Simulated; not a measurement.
CaClBr (Janus 2H monolayer), relaxed with r2SCAN. In-plane lattice: a = 3.993 Å, b = 3.993 Å, γ = 120.0°; thickness between the outer nuclei 3.36 Å. Ca has 3 Cl at 2.79 Å and 3 Br at 2.92 Å; Cl has 3 Ca at 2.79 Å; Br has 3 Ca at 2.92 Å.

```yaml
crystal:
  lattice:
    - [3.99270, 0.00000, 0.00000]
    - [-1.99635, 3.45778, 0.00000]
    - [0.00000, 0.00000, 30.92385]
  atoms:
    - { symbol: Ca, position: [0.33333, 0.66667, 0.29344] }
    - { symbol: Cl, position: [0.66667, 0.33333, 0.34418] }
    - { symbol: Br, position: [0.66667, 0.33333, 0.23549] }
```
Periodic in the plane only; c spans the vacuum.

4 runs of a PAW code on this cell differ in the functional (and in the settings that go with it). Levels are in eV from each run's valence top; v1 is the last filled band, c1 the first empty one.

Run A, mean stress 0.0 N/m (compression positive):

| point | v4 | v3 | v2 | v1 | c1 | c2 |
| --- | --- | --- | --- | --- | --- | --- |
| Γ | -1.21 | -0.33 | 0.00 | 0.00 | 5.48 | 6.14 |
| M | -1.68 | -1.41 | -0.40 | -0.20 | 4.70 | 7.04 |
| K | -1.84 | -1.40 | -1.11 | -0.19 | 5.19 | 6.70 |

Run B, mean stress +0.2 N/m (compression positive):

| point | v4 | v3 | v2 | v1 | c1 | c2 |
| --- | --- | --- | --- | --- | --- | --- |
| Γ | -1.35 | -0.41 | 0.00 | 0.00 | 6.69 | 7.82 |
| M | -1.85 | -1.56 | -0.44 | -0.26 | 6.24 | 8.69 |
| K | -2.06 | -1.52 | -1.23 | -0.26 | 6.80 | 8.50 |

Run C, mean stress +0.2 N/m (compression positive):

| point | v4 | v3 | v2 | v1 | c1 | c2 |
| --- | --- | --- | --- | --- | --- | --- |
| Γ | -1.33 | -0.40 | 0.00 | 0.00 | 5.98 | 7.06 |
| M | -1.82 | -1.54 | -0.44 | -0.25 | 5.51 | 7.93 |
| K | -2.04 | -1.49 | -1.21 | -0.25 | 6.06 | 7.73 |

Run D, mean stress -1.7 N/m (compression positive):

| point | v4 | v3 | v2 | v1 | c1 | c2 |
| --- | --- | --- | --- | --- | --- | --- |
| Γ | -1.13 | -0.32 | 0.00 | 0.00 | 4.59 | 5.36 |
| M | -1.69 | -1.32 | -0.40 | -0.19 | 4.04 | 6.25 |
| K | -1.79 | -1.42 | -1.11 | -0.19 | 4.54 | 5.95 |

Task: Match the runs to LDA, r2SCAN, HSE06, PBE0.

Result: A is r2SCAN, B is PBE0, C is HSE06, D is LDA. In order of the gap: LDA 4.04, r2SCAN 4.70, HSE06 5.51, PBE0 6.24 eV.

The calculation is spin-unpolarised, and the structure need not be a phase that has been made.

Spin-orbit coupling is left out.

The program warns that its thresholds are loose for a hybrid's stress.

The meshes of the hybrids are coarse, so their gaps aren't converged to the digits shown.

Wall-clock times with 3 atoms in the input: LDA single point, 13 s; PBE band structure, 13 s; r2SCAN single point, 27 s; PBE relaxation, 35 s; r2SCAN relaxation, 61 s; PBE0 single point, 4 min; HSE06 single point, 4.5 min. They ran on 4 threads of Intel Xeon at 2.5 GHz (Skylake/Cascade Lake). Launch command: `dft run input.yaml --threads 4 --pin off --max-ram 5529MiB --backend cpu --events-out ev --progress --plain --runs-dir out`. This isn't a like-for-like benchmark. The hosts were shared, so the times are rough. The program was a development build.
